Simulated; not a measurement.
**Relaxing an invented MnBr4 structure**

Method: DFT PBE, scalar-relativistic, plane waves, PAW. Cutoff 420 eV, Gaussian smearing, Γ-centred meshes. Cell and atoms relax first on a coarse mesh, the cell is then made exact in the group found at 0.06 to 0.08 Å, and last on a converged mesh; the steps can't lower the symmetry of their start. Collinear spin, starting moments Mn 4.0 μB.

The guess for MnBr4 was made by a generator: random cell by space group and Wyckoff sites (P-43m, No. 215). Lengths were set from tabulated atomic sizes, so they are only a guess.

```cif
data_structure
_symmetry_space_group_name_H-M 'P 1'
_symmetry_Int_Tables_number 1
_cell_length_a 5.4595
_cell_length_b 5.4595
_cell_length_c 5.4595
_cell_angle_alpha 90.000
_cell_angle_beta 90.000
_cell_angle_gamma 90.000
_cell_volume 162.73
loop_
_atom_site_label
_atom_site_type_symbol
_atom_site_fract_x
_atom_site_fract_y
_atom_site_fract_z
_atom_site_occupancy
Mn1 Mn 0.00000 0.00000 0.00000 1
Br1 Br 0.35753 0.35753 0.35753 1
Br2 Br 0.64247 0.64247 0.35753 1
Br3 Br 0.64247 0.35753 0.64247 1
Br4 Br 0.35753 0.64247 0.64247 1
```

Formation energies are uncorrected and refer to the elements' standard structures at the same level. The references include crystalline Br.

Task: Describe the relaxed structure.

Result: The symmetry stays P-43m (No. 215). The volume per atom grows by 31.2 %, from 32.5 to 42.7 Å³. The shortest distance goes from 2.20 Å (Br–Br) to 2.27 Å (Mn–Br). The end is written in a standard setting, so origin, axes and order of atoms can differ from the start's. Conventional cell: a = 5.976 Å. Around Mn lie 4 Br at 2.27 Å; Br is surrounded by 1 Mn at 2.27 Å.

```xyz
5
Lattice="5.9761 0.0000 0.0000 0.0000 5.9761 0.0000 0.0000 0.0000 5.9761" Properties=species:S:1:pos:R:3 pbc="T T T"
Mn    0.0000    0.0000    0.0000
Br    1.3117    1.3117    1.3117
Br    4.6644    4.6644    1.3117
Br    4.6644    1.3117    4.6644
Br    1.3117    4.6644    4.6644
```

Task: Give its energy and gap.

Result:

- Energy over the elements: −0.45 eV/atom
- Gap on the 6×6×6 mesh of the 5-atom cell: 0 eV (a metal)
- Net moment per atom: 0.60 μB
- Moment by site: Mn 2.7 μB

The last run used collinear spin and Gaussian smearing of 0.10 eV. No dispersion correction is applied, so the spacing and binding between layers, chains or molecules are poorly described. In such compounds of Mn a zero gap at this level may well be an artefact, since no Hubbard U is applied. The reference form of Br is held partly by dispersion forces, which this level lacks. Another magnetic order may lie lower. A structure relaxed within its symmetry needn't be a true minimum. Another cell of the same search, in Cmmm, lies 33 meV/atom lower, so this cell isn't the stable form at this level. Site moments count only spheres around the atoms; the net moment includes the space between them.

Timing: 4 of the runs behind this (PBE cell relaxation; inputs of 5 atoms) took 68 s to 5.8 min of wall time each, on 1 to 4 threads of Arm Neoverse N1. Launch command of the longest: `dft run input.yaml --threads 1 --pin off --max-ram 2560MiB --backend cpu --events-out ev --progress --plain --runs-dir out`. The hosts were shared, and the program was a development build.
